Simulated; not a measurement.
**Settings compared: YB$_{2}$C$_{2}$**

Input:

```yaml
crystal:
  lattice:
    - [3.687909, 0.0, 0.0]
    - [0.0, 3.687909, 0.0]
    - [0.0, 0.0, 7.646106]
  atoms:
    - { symbol: C, position: [0.173, 0.5, 0.25] }
    - { symbol: C, position: [0.5, 0.827, 0.75] }
    - { symbol: C, position: [0.827, 0.5, 0.25] }
    - { symbol: C, position: [0.5, 0.173, 0.75] }
    - { symbol: "Y", position: [0.0, 0.0, 0.0] }
    - { symbol: "Y", position: [0.0, 0.0, 0.5] }
    - { symbol: B, position: [0.5, 0.226, 0.25] }
    - { symbol: B, position: [0.226, 0.5, 0.75] }
    - { symbol: B, position: [0.5, 0.774, 0.25] }
    - { symbol: B, position: [0.774, 0.5, 0.75] }
  symmetry: { tolerance: 0.0003 }
kpoints:
  mp_grid: { grid: [5, 5, 3], shift: [0, 0, 0] }
magnetization:
  spin_polarized: false
scf:
  occupations: { method: cold, width: 0.2479 }
hamiltonian:
  pseudopotentials: { kind: paw }
  xc: r2scan
basis:
  ecutwfc: 500
output:
  forces: true
  stress: true
  eigenvalues: true
```

The command:

```bash
dft run input.yaml --threads 1 --pin off --max-ram 2560MiB --backend cpu --events-out ev --progress --plain --runs-dir out
```

Origin of the cell: a known structure type with other elements, at an estimated volume, so it need not be a known compound.

Output of this run (shortened):

```
SCF iter   1: F=—  HF=-9354.667339 eV  Δρ=7.92e-3  dr2=6.12e-2  dr2_τ=1.63e0
SCF iter   2: F=—  HF=-9354.852233 eV  S|Δr|=    0.00e0  Δρ=5.31e-3  dr2=2.41e-2  dr2_τ=5.03e-4  defer=2
SCF iter   3: F=—  HF=-9354.850301 eV  S|Δr|=    0.00e0  Δρ=9.18e-4  dr2=8.15e-4  dr2_τ=1.83e-4  defer=2
SCF iter   4: F=—  HF=-9354.850538 eV  S|Δr|=    0.00e0  Δρ=2.76e-4  dr2=5.95e-5  dr2_τ=8.21e-6  defer=2
SCF iter   5: F=—  HF=-9354.850572 eV  S|Δr|=    0.00e0  Δρ=8.36e-5  dr2=6.22e-6  dr2_τ=3.12e-7  defer=2
SCF iter   6: F=—  HF=-9354.850577 eV  S|Δr|=    0.00e0  Δρ=1.48e-5  dr2=2.17e-7  dr2_τ=9.18e-9  defer=2
SCF iter   7: F=-9354.850577 eV  HF=-9354.850577 eV  S|Δr|=    0.00e0  Δρ=3.09e-6  dr2=1.22e-8  dr2_τ=1.27e-9
SCF 1 converged in 7 iterations: F = -9354.850577 eV  dr2 = 1.22e-8
SCF converged after 7 iterations
Stability not checked: this state was not tested for a lower state beside it, because cold or Methfessel-Paxton smearing, or corrected tetrahedra, fill the levels in a way that the test cannot read (fill_not_monotonic; […]
Free energy (F): -9354.850577 eV
Harris-Foulkes:  -9354.850577 eV  (|F-HF|=3.83e-9)
Internal energy: -9354.826452 eV  (E = F + TS)
E sigma→0 (E₀):  -9354.842535 eV
Entropy (-TS):   -0.024125 eV (-2.412 meV/atom)
Fermi energy:    12.395495 eV
--- Per-component energies (eV) ---
  E_band       = -128.343231
  E_kinetic    = 1189.647181
  E_local      = -1549.886057  (includes V_loc(G=0)·N_el)
  E_nonlocal   = 254.345406
  E_hartree    = 475.984819
  E_xc         = -659.579594
  E_vxc        = -882.969380  (∫ρ·V_xc dr)
  E_paw        = -6407.913295  (= ΣΔE_a)
  E_vpaw       = -138.241930  (= ΣTr[D̂ρ^β])
  E_aug_tail   = 0.000018  (compensation charges beyond the density's cutoff)
  E_vtau       = 46.794026  (kinetic-family band-sum trace: ∫τ·v_τ [+ j·A + Jᵃ·Aᵃ] dr)
  E_ewald      = -2656.944159
  E_core_change = -0.480770  (= ΣΔE_core)
  E_smearing   = -0.024125  (= −TS)
  Σ components = -9354.850577   (vs F -9354.850577, Δ=0.00e0)
--- Forces (eV/Å), atoms counted from 1 ---
[… 5 lines left out …]
  atom   6  Y      0.000000     0.000000    -0.000000
  atom   7  B      0.000000    -1.431252    -0.000000
  atom   8  B     -1.431252     0.000000    -0.000000
  atom   9  B     -0.000000     1.431252     0.000000
  atom  10  B      1.431252     0.000000     0.000000
  max |Σ_I F_I| component: 1.33e-15 eV/Å
--- Stress (GPa, compression-positive) ---
       21.716403      -0.000000       0.000000
       -0.000000      21.716403      -0.000000
        0.000000      -0.000000      -9.493998
  P = ⅓ Tr σ = 11.3129 GPa (113.129 kbar)
```

The same input was run again with these changes:

1. `total_charge` default → -1
2. `scf.lower_state_search` default → light; `hamiltonian.xc` r2scan → rpbe
3. `basis.ecutwfc` 500 → "250 eV"; `hamiltonian.xc` r2scan → pbe; `hamiltonian.dispersion` default → d3bj
4. `basis.xc_grid` default → 1

```
 run        end  SCF iterations  P (GPa)  max force component (eV/Å)  moment (μB)  ΔE(σ→0) (meV/atom)
base  converged               7    11.31                       6.578            –                   0
   1  converged               7        –                       7.274            –                   –
   2  converged               6    15.93                       6.616            –                   –
   3  converged               6    10.38                       6.630            –                   –
   4  converged               7    11.29                       6.598            –                0.47
```

Energies are compared only where functional, datasets, charge and starting cell are the same.

Not properties of the system: run 3 (too coarse or loose: `basis.ecutwfc` = "250 eV").

Caveats of the base run: the given cell is far from equilibrium, with atoms too close or a volume far off; the k mesh is coarse if the cell is a metal; wide smearing.

Run 1: charged cell with a uniform background, whose pressure depends on convention; no moments, though an odd count or open d shells may carry them.
Run 2: forces of this functional can be a tenth off on datasets made under PBE.
Run 3: the cutoff lies below the datasets' advice.

The base run took 5.6 s on 1 thread of Intel(R) Xeon(R) Platinum 8375C CPU @ 2.90GHz (Ice Lake), with other jobs on the host, peak memory 0.61 GiB, from the program's own first density.
